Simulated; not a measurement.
## Two states of MgCrF6

```
Cr F Mg
1.0
     5.01407   -0.06771   -0.06838
    -2.56568    4.43381    0.07972
    -0.01975   -2.88806    4.27735
Cr F Mg
1 6 1
Direct
  0.00811 0.00992 0.01702
  0.24711 0.89375 0.77868
  0.84817 0.10262 0.76244
  0.65233 0.51691 0.75424
  0.74921 0.10096 0.23340
  0.12748 0.87458 0.23946
  0.35820 0.50384 0.24856
  0.49792 0.99180 0.48412
```

Level: r2SCAN; 500 eV; 5×5×4 (shifted by 0, 0.5, 0 steps) mesh; fermi-dirac occupations (width 0.1 eV); the program, fixed geometry.

State A: no moments (no spin polarisation). State B: Cr1 up (collinear spin).

Problem. Which state is lower, and how do they differ?

Solution. State B is lower by 205.0 meV an atom at zero smearing; in free energy at this smearing B lies -183.8 meV an atom from A.

| state | free energy (meV/atom) | largest moment in a small sphere (μB) | net moment (μB/cell) | gap on mesh (eV) | pressure (GPa) | largest force (eV/Å) |
| --- | --- | --- | --- | --- | --- | --- |
| A | 183.8 | 0.00 | 0.00 | metal | -0.9 | 1.85 |
| B | 0.0 | 1.64 | 2.00 | 0.57 | -0.2 | 1.77 |

Origin: a strained cell with displaced atoms, so it need not be a known compound. Caveats: an odd or shifted mesh can miss the band edges, so this level's true gap may be smaller; atoms or cell far from equilibrium; the Fermi level lies in a narrow band between gaps, which spin or distortion may split; the k mesh is coarse if the cell is a metal.

Timing: of two timed runs behind this (inputs of 8 atoms), the shorter needed 2 min of wall time and the longer 3.9 min, on one thread (processor not recorded). The program was a development build.
